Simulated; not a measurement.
The following input was run with an electronic-structure code.

```yaml
crystal:
  lattice:
    - [-6.518585, -5.565122, 0.47789]
    - [-0.47724, 5.564896, 6.51866]
    - [-5.935919, 5.434244, -5.935377]
  atoms:
    - { symbol: Si, position: [0.8465706404, 0.1549470081, 0.6514420928] }
    - { symbol: Si, position: [0.6749562125, 0.3179640787, 0.3222539984] }
    - { symbol: Si, position: [0.16970649, 0.3290656751, 0.3273501889] }
    - { symbol: Si, position: [0.8438438519, 0.6545009611, 0.6545787154] }
    - { symbol: Si, position: [0.3433542424, 0.6525721405, 0.6516933074] }
    - { symbol: Si, position: [0.1804971082, 0.8237123094, 0.3223273217] }
    - { symbol: Ga, position: [0.5012258227, 0.9975680681, 0.9926975731] }
    - { symbol: Ga, position: [0.0026962156, 0.9982262406, 0.9933535238] }
    - { symbol: Ga, position: [0.337389164, 0.1615053942, 0.6556815699] }
    - { symbol: Ga, position: [0.5003514321, 0.4958591694, 0.9932289384] }
    - { symbol: Ga, position: [0.0034479199, 0.4951489423, 0.9934218134] }
    - { symbol: Ga, position: [0.6707854036, 0.8276530123, 0.3414414292] }
    - { symbol: Sb, position: [0.3238222165, 0.1747469, 0.9221501225] }
    - { symbol: Sb, position: [0.8246050555, 0.1764807478, 0.9163838569] }
    - { symbol: Sb, position: [0.6624600951, 0.3326934694, 0.5873656677] }
    - { symbol: Sb, position: [0.1536793817, 0.3452774233, 0.5910781466] }
    - { symbol: Sb, position: [0.4956268595, 0.5043167343, 0.2660553312] }
    - { symbol: Sb, position: [0.9873394586, 0.5112958432, 0.2650651056] }
    - { symbol: Sb, position: [0.3220941815, 0.6741541378, 0.9165644928] }
    - { symbol: Sb, position: [0.8263869461, 0.6721794822, 0.918679719] }
    - { symbol: Sb, position: [0.6595574857, 0.8387614587, 0.6094110294] }
    - { symbol: Sb, position: [0.1655996445, 0.8365299023, 0.5874535187] }
    - { symbol: Sb, position: [0.4900104838, 0.008536074, 0.2648830631] }
    - { symbol: Sb, position: [0.9941356421, 0.0030302245, 0.2662033957] }
basis:
  ecutwfc: 420
kpoints:
  mp_grid: { grid: [4, 4, 4] }
hamiltonian:
  xc: pbe
scf:
  occupations: { method: gaussian, width: 0.1 }
  n_extra_bands: 12
output:
  forces: true
  stress: true
  eigenvalues: true
  populations: true
  dos:
    method: { smearing: { sigma: 0.1, scheme: gaussian } }
    projected: true
    de: 0.02
  write_density: true
  write_potential: true
  elf: true
  volumetric_format: npy
```

Launched with
```bash
dft run input.yaml --threads 4 --pin off --max-ram 9216MiB --backend cpu --events-out ev --progress --plain --runs-dir out
```

The calculation used DFT PBE, scalar-relativistic, plane waves, PAW.

Part of what the program printed, abridged (final results; tables in files aren't shown):

```
SCF 1 converged in 8 iterations: F = -104323.467372 eV  dr2 = 4.65e-8
SCF converged after 8 iterations
Free energy (F): -104323.467372 eV
Harris-Foulkes:  -104323.467372 eV  (|F-HF|=6.02e-9)
Internal energy: -104323.425269 eV  (E = F + TS)
E sigma→0 (E₀):  -104323.446321 eV
Entropy (-TS):   -0.042103 eV (-1.754 meV/atom)
Fermi energy:    7.551562 eV
--- Per-component energies (eV) ---
  E_band       = -2816.119261
  E_kinetic    = 3402.027704
  E_local      = -36142.792834  (includes V_loc(G=0)·N_el)
  E_nonlocal   = 7052.078215
  E_hartree    = 16531.419930
  E_xc         = -2396.884776
  E_vxc        = -1769.282667  (∫ρ·V_xc dr)
  E_paw        = -69914.888469  (= ΣΔE_a)
  E_vpaw       = -8420.996598  (= ΣTr[D̂ρ^β])
  E_aug_tail   = -0.000668  (compensation charges beyond the density's cutoff)
  E_ewald      = -22854.384372
  E_smearing   = -0.042103  (= −TS)
--- Forces (eV/Å), atoms counted from 1 ---
  atom   1  Si     0.00145479     0.25016188    -0.01773466
  atom   2  Si     0.00121130     0.26497717     0.03210307
  atom   3  Si     0.03142741    -0.10835513     0.02990858
  atom   4  Si    -0.03225784    -0.08672335    -0.03157483
  atom   5  Si    -0.01343621     0.24754660    -0.00094094
  atom   6  Si     0.03028801     0.26483028     0.00165466
  atom   7  Ga    -0.02091898     0.02362508    -0.02163674
  atom   8  Ga    -0.01820679     0.01060079    -0.03524759
  atom   9  Ga    -0.06110104    -0.13630212    -0.06072145
  atom  10  Ga    -0.03538607     0.01089160    -0.01777140
  atom  11  Ga    -0.01798814     0.02133617    -0.01929208
  atom  12  Ga    -0.01010292    -0.17272531    -0.01091121
  atom  13  Sb     0.02129998     0.02118166     0.02173010
  atom  14  Sb     0.00426880    -0.02150517     0.01936778
  atom  15  Sb     0.04528176     0.08595201    -0.00983213
  atom  16  Sb     0.03209137    -0.16359695     0.03851073
  atom  17  Sb    -0.03162937     0.02834403     0.03906689
  atom  18  Sb    -0.00949535    -0.25441000    -0.00880358
  atom  19  Sb     0.01811321    -0.02143371     0.00399409
  atom  20  Sb     0.03890169     0.01979116     0.03814260
  atom  21  Sb    -0.03162279    -0.15242345    -0.03154336
  atom  22  Sb    -0.00904176     0.08290551     0.04418413
  atom  23  Sb     0.02817155    -0.24240171     0.02617933
  atom  24  Sb     0.03866842     0.02774719    -0.02884142
--- Stress (GPa, compression-positive) ---
       -0.000612      -0.064784       0.055089
       -0.064784       0.289677      -0.064894
        0.055089      -0.064894      -0.000198
  P = ⅓ Tr σ = 0.0963 GPa (0.963 kbar)
--- Band table (eV; the first three rows and the last of 36) ---
  k-point 0: bands = ["-21.7654", "-21.7640", "-21.7636", "-21.7547", "-21.7543", "-21.7508", "-21.7459", "-21.7423", "-21.7416", "-21.7388", "-21.7380", "-21.7371", "-21.7212", "-21.7208", "-21.7173", "-21.7002", "-21.6983", "-21.6946", "-21.6864", "-21.6822", "-21.6729", "-21.6645", "-21.6615", "-21.6607", "-21.6546", "-21.6544", "-21.6404", "-21.6402", "-21.6255", "-21.6251", "-21.6183", "-21.6182", "-21.6129", "-21.6125", "-21.6085", "-21.6040", "-21.6039", "-21.6003", "-21.5577", "-21.5532", "-21.5525", "-21.5462", "-21.5421", "-21.5415", "-21.5308", "-21.5279", "-21.5276", "-21.5196", "-21.5180", "-21.5176", "-21.5151", "-21.5149", "-21.5040", "-21.4935", "-21.4933", "-21.3498", "-21.3 ...
  k-point 1: bands = ["-21.7654", "-21.7640", "-21.7636", "-21.7547", "-21.7543", "-21.7508", "-21.7459", "-21.7423", "-21.7416", "-21.7388", "-21.7380", "-21.7371", "-21.7212", "-21.7208", "-21.7173", "-21.7002", "-21.6983", "-21.6946", "-21.6864", "-21.6822", "-21.6729", "-21.6645", "-21.6615", "-21.6607", "-21.6546", "-21.6544", "-21.6404", "-21.6402", "-21.6255", "-21.6251", "-21.6183", "-21.6182", "-21.6129", "-21.6125", "-21.6085", "-21.6040", "-21.6039", "-21.6003", "-21.5577", "-21.5532", "-21.5525", "-21.5462", "-21.5421", "-21.5415", "-21.5308", "-21.5279", "-21.5276", "-21.5196", "-21.5180", "-21.5176", "-21.5151", "-21.5149", "-21.5040", "-21.4935", "-21.4933", "-21.3498", "-21.3 ...
  k-point 2: bands = ["-21.7654", "-21.7640", "-21.7636", "-21.7547", "-21.7543", "-21.7508", "-21.7459", "-21.7423", "-21.7416", "-21.7388", "-21.7380", "-21.7371", "-21.7212", "-21.7208", "-21.7173", "-21.7002", "-21.6983", "-21.6946", "-21.6864", "-21.6822", "-21.6729", "-21.6645", "-21.6615", "-21.6607", "-21.6546", "-21.6544", "-21.6404", "-21.6402", "-21.6255", "-21.6251", "-21.6183", "-21.6182", "-21.6129", "-21.6125", "-21.6085", "-21.6040", "-21.6039", "-21.6003", "-21.5577", "-21.5532", "-21.5525", "-21.5462", "-21.5421", "-21.5415", "-21.5308", "-21.5279", "-21.5276", "-21.5196", "-21.5180", "-21.5176", "-21.5151", "-21.5149", "-21.5040", "-21.4935", "-21.4933", "-21.3498", "-21.3 ...
  k-point 35: bands = ["-21.7651", "-21.7640", "-21.7638", "-21.7546", "-21.7542", "-21.7508", "-21.7458", "-21.7422", "-21.7416", "-21.7386", "-21.7379", "-21.7370", "-21.7211", "-21.7207", "-21.7178", "-21.7002", "-21.6983", "-21.6947", "-21.6865", "-21.6822", "-21.6727", "-21.6645", "-21.6615", "-21.6606", "-21.6548", "-21.6544", "-21.6404", "-21.6402", "-21.6256", "-21.6251", "-21.6183", "-21.6179", "-21.6129", "-21.6127", "-21.6085", "-21.6040", "-21.6039", "-21.6005", "-21.5578", "-21.5532", "-21.5524", "-21.5462", "-21.5421", "-21.5415", "-21.5306", "-21.5280", "-21.5276", "-21.5195", "-21.5179", "-21.5175", "-21.5151", "-21.5148", "-21.5041", "-21.4936", "-21.4936", "-21.3498", "-21. ...
--- Löwdin populations: 24 sites ---
  site symbol q [e]
     0     Si      4.1686
     1     Si      4.1630
     2     Si      4.1485
     3     Si      4.1619
     4     Si      4.1679
     5     Si      4.1629
     6     Ga     13.2988
     7     Ga     13.2969
     8     Ga     13.3578
     9     Ga     13.2969
    10     Ga     13.3221
    11     Ga     13.3487
    12     Sb     14.6961
    13     Sb     14.6882
    14     Sb     14.6833
    15     Sb     14.6920
    16     Sb     14.7056
    17     Sb     14.7145
    18     Sb     14.6882
    19     Sb     14.6882
    20     Sb     14.7082
    21     Sb     14.6836
    22     Sb     14.7110
    23     Sb     14.7058
  spilling = 0.002629 (of n_electrons = 282.000000)
```

The run converged.

It took 3.3 min on 4 threads of Arm Neoverse V2, with other jobs on the host, peak memory 4.1 GiB.